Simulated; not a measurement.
Relaxed sheet of SiO₂ (a trial structure of the 1T type), cell area A = 6.260 Å²:

```
CELL_PARAMETERS angstrom
2.68853 0.00000 0.00000
-1.34426 2.32833 0.00000
0.00000 0.00000 32.00000
ATOMIC_POSITIONS crystal
Si 0.00000 0.00000 0.50000
O 0.33333 0.66667 0.52868
O 0.66667 0.33333 0.47132
```

Method: DFT PBE+D3(BJ), scalar-relativistic, plane waves, PAW. Plane waves to 420 eV, a k mesh through Γ of 9×9×1 on the computed 3-atom cell and Gaussian smearing (0.02 eV); no spin polarisation. The sheet is isolated along c (Coulomb cut-off).

Under biaxial strain, atoms relaxed, stress positive in compression; ΔE is the free energy at this smearing, of which the stress is the derivative:

```
strain (%)  σxx (N/m)  σyy (N/m)  ΔE (meV/cell) thickness (Å)
        -2      6.084      6.084          45.49          1.864
        +2     -5.076     -5.076          41.31          1.806
```

Q: Which in-plane elastic constants follow from the stresses?

A: With εxx = εyy = ε the tension along x is (C11 + C12)ε. The central difference gives C11 + C12 = (6.084 − (-5.076))/0.04 = 279.0 N/m and C22 + C12 = 279.0 N/m. The layer modulus for a change of area, (C11 + C22 + 2C12)/4, is 139.5 N/m.

Q: Do the energies agree?

A: The second difference [ΔE(−ε) + ΔE(+ε)]/(A·ε²) = (45.49 + 41.31) meV/(6.260 Å² × 0.0004) × 16.02 N/m per eV/Å² = 555.3 N/m should equal C11 + C22 + 2C12 = 558.0 N/m; they differ by 0.5 %, so the two routes agree. The stress in compression and in tension differ in size because of the third-order constants.

Q: The unstrained thickness between the outer atoms is 1.835 Å. How does it respond?

A: d ln t/dε = (1.806 − 1.864)/(1.835 × 0.04) = -0.79: the sheet thins as it is stretched, as its bonds turn towards the plane.

The sheet strongly resists a change of area, with a layer modulus of 139.5 N/m, and the thickness response shows why. If the Si–O bonds kept their length and only turned, the flat octahedral geometry would make the sheet thin several times faster than the computed -0.79. Much of the strain therefore goes into stretching the bonds themselves, which are strong and polar, and not only into soft changes of angle. Repulsion between neighbouring oxygen atoms probably adds to the stiffness, since it hinders both the closing-up within each oxygen layer and the approach of the two layers. The larger stress in compression fits the usual anharmonicity, in which short-range repulsion rises faster than bonding weakens on stretching.

Silicon is octahedral here, as in stishovite, whereas silica at ordinary pressure, including its known two-dimensional bilayer, is built of corner-sharing tetrahedra. The positive modulus shows resistance to uniform biaxial strain only, and leaves open whether the sheet would survive shear, soft phonons or conversion to a tetrahedral network.

Wall times with 3 atoms in the input, where recorded: PBE+D3(BJ) relaxation (5 runs), 11 to 13 s each on one thread (processor not recorded); PBE+D3(BJ) cell relaxation, 19 s on one thread of AMD EPYC 7R43 (Zen 3). Launch command of the longest: `dft run input.yaml --threads 1 --pin off --max-ram 2560MiB --backend cpu --events-out ev --progress --plain --runs-dir out`. The times give a sense of scale, and aren't a controlled comparison. Some hosts were shared, and the program was a development build.
